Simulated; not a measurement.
What a trial cell of Si₄B relaxes into

Level of theory: DFT PBE, scalar-relativistic, plane waves, PAW. Cutoff 420 eV, Gaussian smearing, Γ-centred meshes. Cell and atoms relax first on a coarse mesh, the cell is then made exact in the group found at 0.06 to 0.08 Å, and last on a converged mesh; the steps can't lower the symmetry of their start. No spin polarisation.

This trial cell of Si₄B was written down by chemical analogy (R-3m, No. 166). Its size is a guess.

```cif
data_structure
_symmetry_space_group_name_H-M 'R-3m:H'
_symmetry_Int_Tables_number 166
_cell_length_a 3.6000
_cell_length_b 3.6000
_cell_length_c 43.5000
_cell_angle_alpha 90.000
_cell_angle_beta 90.000
_cell_angle_gamma 120.000
_cell_volume 488.23
loop_
_atom_site_label
_atom_site_type_symbol
_atom_site_symmetry_multiplicity
_atom_site_Wyckoff_symbol
_atom_site_fract_x
_atom_site_fract_y
_atom_site_fract_z
_atom_site_occupancy
Si1 Si 6 c 0.33333 0.66667 0.04167 1
Si2 Si 6 c 0.33333 0.66667 0.09167 1
Si3 Si 6 c 0.66667 0.33333 0.15833 1
Si4 Si 6 c 0.66667 0.33333 0.10833 1
B1 B 6 c 0.00000 0.00000 0.02100 1
```

The zero of energy is the elements' standard structures at the same level; no fitted shifts are applied.

Question: What does it relax into?

Answer: The symmetry stays R-3m (No. 166). The volume per atom grows by 7.4 %, from 16.3 to 17.5 Å³. The shortest distance goes from 1.83 Å (B–B) to 1.69 Å (B–B). Conventional cell: a = 3.641 Å, c = 45.659 Å. Si on its first site has 3 B at 2.19 Å and 1 Si at 2.38 Å; Si on its second site is surrounded by 4 Si at 2.31–2.38 Å; around Si on its third site lie 4 Si at 2.30–2.35 Å; Si on its fourth site has 4 Si at 2.31–2.35 Å; B has 1 B at 1.69 Å and 3 Si at 2.19 Å.

```cif
data_structure
_symmetry_space_group_name_H-M 'R-3m:H'
_symmetry_Int_Tables_number 166
_cell_length_a 3.6412
_cell_length_b 3.6412
_cell_length_c 45.6593
_cell_angle_alpha 90.000
_cell_angle_beta 90.000
_cell_angle_gamma 120.000
_cell_volume 524.26
loop_
_atom_site_label
_atom_site_type_symbol
_atom_site_symmetry_multiplicity
_atom_site_Wyckoff_symbol
_atom_site_fract_x
_atom_site_fract_y
_atom_site_fract_z
_atom_site_occupancy
Si1 Si 6 c 0.66667 0.33333 0.69878 1
Si2 Si 6 c 0.66667 0.33333 0.75083 1
Si3 Si 6 c 0.00000 0.00000 0.82323 1
Si4 Si 6 c 0.00000 0.00000 0.77173 1
B1 B 6 c 0.33333 0.66667 0.68512 1
```

Question: How does it come out in energy, and is it a metal?

Answer:

| Property | Result |
| --- | --- |
| Formation energy | +0.26 eV/atom |
| Gap on the 12×12×12 mesh of the 10-atom cell | 0 eV (a metal) |

It can't be a ground state, since the elements alone are lower.

The last run used Gaussian smearing of 0.10 eV. A structure relaxed within its symmetry needn't be a true minimum. Another cell of the same search, in I4_1/a, lies 126 meV/atom lower, so this cell isn't the stable form at this level.

Time and hardware: 3 of the runs behind this (PBE cell relaxation; inputs of 10 atoms) took 21 s to 2.2 min of wall time each, on one thread of Intel Xeon 6975P-C (Granite Rapids). Launch command: `dft run input.yaml --threads 1 --pin off --max-ram 2560MiB --backend cpu --events-out ev --progress --plain --runs-dir out`. The hosts were shared, and the program was a development build.
